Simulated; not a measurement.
**Ge started on a Ga site and a Ga vacancy, 5.44 Å apart on the ideal sites in zincblende GaP, 63 atoms, charge 0**

All numbers come from an electronic-structure code (PAW, plane waves, no spin–orbit coupling) at the single k point (¼, ¼, ¼) without its symmetry partners. The atoms were relaxed with PBEsol in a fixed cell; other functionals are single points on those atoms unless said otherwise. The valence top and gap of the host come from its small cell on a dense mesh, with the band extrema sought between the mesh points, lined up by the mean potential, PBEsol gap 1.45 eV, r²SCAN gap 1.83 eV.

Relaxed structure:

```
CELL_PARAMETERS angstrom
10.87698 0.00000 0.00000
0.00000 10.87698 0.00000
0.00000 0.00000 10.87698
ATOMIC_POSITIONS crystal
Ga 0.00147 0.99952 0.99969
Ga 0.99980 0.00027 0.50004
Ga 0.99976 0.49963 0.00050
Ga 0.49989 0.00067 0.00093
Ga 0.49917 0.99970 0.50210
Ga 0.49921 0.50189 0.99974
Ga 0.24884 0.25090 0.99968
Ga 0.24492 0.25410 0.49684
Ga 0.24934 0.75042 0.99952
Ga 0.24057 0.74255 0.51045
Ga 0.75121 0.25129 0.00117
Ga 0.75465 0.25362 0.50628
Ga 0.75129 0.75008 0.00016
Ga 0.75575 0.74755 0.49714
Ga 0.24906 0.99936 0.25115
Ga 0.24976 0.99933 0.75060
Ga 0.24522 0.49661 0.25418
Ga 0.24086 0.51032 0.74285
Ga 0.75152 0.00090 0.25146
Ga 0.75144 0.99993 0.75031
Ga 0.75484 0.50607 0.25383
Ga 0.75594 0.49724 0.74764
Ga 0.00316 0.25362 0.25399
Ga 0.99916 0.25486 0.74691
Ga 0.99919 0.74666 0.25503
Ga 0.00765 0.74223 0.74237
Ga 0.49792 0.25047 0.25073
Ga 0.50188 0.25074 0.75055
Ga 0.50182 0.75028 0.25090
Ga 0.49681 0.75126 0.75134
Ge 0.50023 0.50034 0.50062
P 0.12465 0.12533 0.12563
P 0.12536 0.12597 0.62562
P 0.12534 0.62529 0.12626
P 0.10450 0.60518 0.60561
P 0.62525 0.12584 0.12617
P 0.62542 0.12496 0.62528
P 0.62545 0.62493 0.12521
P 0.62550 0.62544 0.62549
P 0.37388 0.37522 0.12538
P 0.37353 0.37679 0.62505
P 0.37455 0.87420 0.12582
P 0.37263 0.87355 0.62400
P 0.87469 0.37539 0.12733
P 0.88426 0.38410 0.61634
P 0.87530 0.87448 0.12641
P 0.87618 0.87348 0.62625
P 0.37382 0.12529 0.37547
P 0.37462 0.12568 0.87458
P 0.37352 0.62496 0.37709
P 0.37263 0.62403 0.87387
P 0.87469 0.12717 0.37582
P 0.87526 0.12632 0.87476
P 0.88426 0.61618 0.38426
P 0.87628 0.62614 0.87380
P 0.11501 0.38361 0.38364
P 0.12582 0.37672 0.87328
P 0.12578 0.87312 0.37685
P 0.12347 0.87324 0.87329
P 0.62580 0.37567 0.37587
P 0.62606 0.37565 0.87521
P 0.62588 0.87512 0.37571
P 0.62518 0.87488 0.87503
```

Chemical potentials μ are those of reference phases of the elements at zero temperature by the same functional (the usual solids, diamond for C, grey Sn, and the molecules H2, N2, O2, F2, Cl2, Br2 and S8).

```tsv
functional	E(defect) − E(host) − Σ nμ + q·E_VBM (eV)	monopole (eV)	alignment (eV)	formation energy at E_F = VBM (eV)	moment (μB)	wall time, shared host
PBEsol	4.43	0.00	0.00	4.43	2.0	7.8 s on NVIDIA H100 (relaxation)
r²SCAN	5.01	0.00	0.00	5.01	2.0	13 s on NVIDIA H100
```

r²SCAN one-electron levels near the gap (the ten most localised at most), from the host's valence top:

```tsv
level (eV)	spin	filling	atoms sharing it	element of the atom with most weight
-0.22	up	1.00	31.1	spread
-0.22	up	1.00	32.0	spread
0.25	down	0.00	9.1	P
0.26	down	0.00	8.9	P
1.80	up	0.00	22.4	spread
1.81	down	0.00	22.2	spread
2.07	up	0.00	56.8	spread
2.08	down	0.00	56.1	spread
2.08	up	0.00	60.0	spread
2.09	down	0.00	59.6	spread
```

The charge may sit partly in a band of the host, at the cell's one k point and not at the band edge; then the formation energy is too high and the charge correction doesn't apply as it stands.

All elements are taken at their own reference at once; growth conditions shift these energies, within the limits that competing phases set.

One k point and a cell of this size can leave errors of several tenths of an eV in such numbers.
